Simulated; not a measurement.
BAs built on the rocksalt prototype: a relaxation of cell and atoms (r2SCAN+rVV10). The starting cell comes from a relaxation with PBEsol.

input.yaml:
```yaml
crystal:
  lattice:
    - [0.0, 2.2889650479, 2.2889650479]
    - [2.2889650479, 0.0, 2.2889650479]
    - [2.2889650479, 2.2889650479, 0.0]
  atoms:
    - { symbol: B, position: [0.0, 0.0, 0.0] }
    - { symbol: As, position: [0.5, 0.5, 0.5] }
kpoints:
  mp_grid: { grid: [8, 8, 8] }
hamiltonian:
  xc: r2scan
  dispersion: rvv10
scf:
  occupations: { method: fermi_dirac, width: 0.03 }
relax:
  f_tol: 0.01
  cell: {}
  max_steps: 120
output:
  write_density: true
  write_potential: true
  elf: true
  volumetric_format: npy
```

Run as `dft run input.yaml --threads 2 --pin off --max-ram 2211MiB --backend cpu --events-out ev --progress --plain --runs-dir out`. It took 5.7 s on 2 threads of Arm Neoverse V1, with other jobs on the host, load about 0.5 per core; peak host memory 0.39 GiB.

Main lines of the log:
```
Pseudopotential: B, paw, valence charge 3, recommended cutoff 500 eV (meta_gga)
Pseudopotential: As, paw, valence charge 15, recommended cutoff 500 eV (meta_gga)
Functional definition: r2SCAN+rVV10
Crystal: 2 atoms, lattice volume = 23.985 Å³
Basis set: ecut = 500 eV, 609 PW (Γ)
Bands: 13, of which v1, the nominal top of the filled ones, is band 9 counted from 1 (8 counted from 0)
Symmetry: 48 space group operations
Space group: Fm-3m (ITA 225)
k-points: 29 of 512
rVV10 density: all electrons in the spheres
SCF iter   1: HF=-5017.911141 eV  Δρ=7.34e-3  dr2=1.85e-2
SCF iter   2: HF=-5017.947539 eV  Δρ=2.25e-3  dr2=1.10e-3
SCF iter   3: HF=-5017.947540 eV  Δρ=1.11e-3  dr2=1.26e-4
SCF iter   4: HF=-5017.947694 eV  Δρ=1.90e-4  dr2=7.45e-6
SCF iter   5: HF=-5017.947697 eV  Δρ=4.81e-5  dr2=4.33e-7
SCF iter   6: HF=-5017.947697 eV  Δρ=1.16e-5  dr2=2.28e-8
SCF 1 converged in 6 iterations: F = -5017.947697 eV  dr2 = 2.28e-8
relax step 1: F+E_penalty+E_count = -5017.94769745 eV  P = +2.118 GPa  Ω = 23.985 Å³
SCF 2 converged in 5 iterations: F = -5017.950014 eV  dr2 = 3.72e-9
relax step 2: F+E_penalty+E_count = -5017.95001440 eV  P = +0.282 GPa  Ω = 24.306 Å³
SCF 3 converged in 3 iterations: F = -5017.950050 eV  dr2 = 1.61e-7
relax step 3: F+E_penalty+E_count = -5017.95005032 eV  P = +0.007 GPa  Ω = 24.355 Å³
SCF 4 converged in 5 iterations: F = -5017.950129 eV  dr2 = 2.71e-12
relax step 4: F+E_penalty+E_count = -5017.95012891 eV  P = +0.009 GPa  Ω = 24.355 Å³  (SCF on a basis re-selected at this cell)
Free energy (F): -5017.950129 eV
Internal energy: -5017.946947 eV  (E = F + TS)
E sigma→0 (E₀):  -5017.948538 eV
Entropy (-TS):   -0.003182 eV (-1.591 meV/atom)
Fermi energy:    12.824908 eV
--- Stress (GPa, compression-positive) ---
        0.009447       0.000000       0.000000
        0.000000       0.009447       0.000000
        0.000000       0.000000       0.009447
  P = ⅓ Tr σ = 0.0094 GPa (0.094 kbar)
--- Relaxed structure (3 steps of the walk, 3 accepted, 1 SCFs on fresh bases) ---
  F+E_penalty+E_count = -5017.95012891 eV
  cell:  # Å, volume = 24.3554 Å³
    - [0.000000, 2.300674, 2.300674]
    - [2.300674, 0.000000, 2.300674]
    - [2.300674, 2.300674, 0.000000]
  atoms:
    - { symbol: B, position: [0.000000, 0.000000, 0.000000] }
    - { symbol: As, position: [0.500000, 0.500000, 0.500000] }
```

Planar averages along the third cell vector, from rho_z.tsv and v_z.tsv (valence density with its augmentation; electrostatic potential energy of an electron, of which only differences have a meaning):

| z (Å) | ρ (e/Å³) | v_es (eV) |
| --- | --- | --- |
| 0.00 | 0.304 | 5.51 |
| 0.12 | 0.307 | 5.67 |
| 0.24 | 0.316 | 6.10 |
| 0.36 | 0.329 | 6.68 |
| 0.60 | 0.362 | 7.49 |
| 0.72 | 0.392 | 7.62 |
| 0.84 | 0.450 | 7.66 |
| 0.96 | 0.560 | 7.77 |
| 1.08 | 0.751 | 8.05 |
| 1.21 | 1.033 | 8.50 |
| 1.33 | 1.377 | 9.00 |
| 1.45 | 1.702 | 9.42 |
| 1.69 | 1.903 | 9.66 |
| 1.81 | 1.702 | 9.42 |
| 1.93 | 1.377 | 9.00 |
| 2.05 | 1.033 | 8.50 |
| 2.17 | 0.751 | 8.05 |
| 2.29 | 0.560 | 7.77 |
| 2.41 | 0.450 | 7.66 |
| 2.53 | 0.392 | 7.62 |
| 2.77 | 0.344 | 7.18 |
| 2.89 | 0.329 | 6.68 |
| 3.01 | 0.316 | 6.10 |
| 3.13 | 0.307 | 5.67 |

The walk took 3 steps and changed the volume by +1.5 %. The last SCF, on a fresh basis, lies 1.2 meV an atom below the first. At the end: it is cubic, Fm-3m (No. 225); conventional cell a = 4.601 Å, 12.18 Å³ an atom. B is surrounded by 6 As at 2.30 Å; As is surrounded by 6 B at 2.30 Å.

Simulation only: spin-unpolarised, and no claim that this is the phase found in nature.

Where bands overlap, v1 and c1 are numbered by the electron count and aren't everywhere filled or empty.

Where bands overlap the cell is a metal at that level, and these k meshes limit energies, forces and stress.
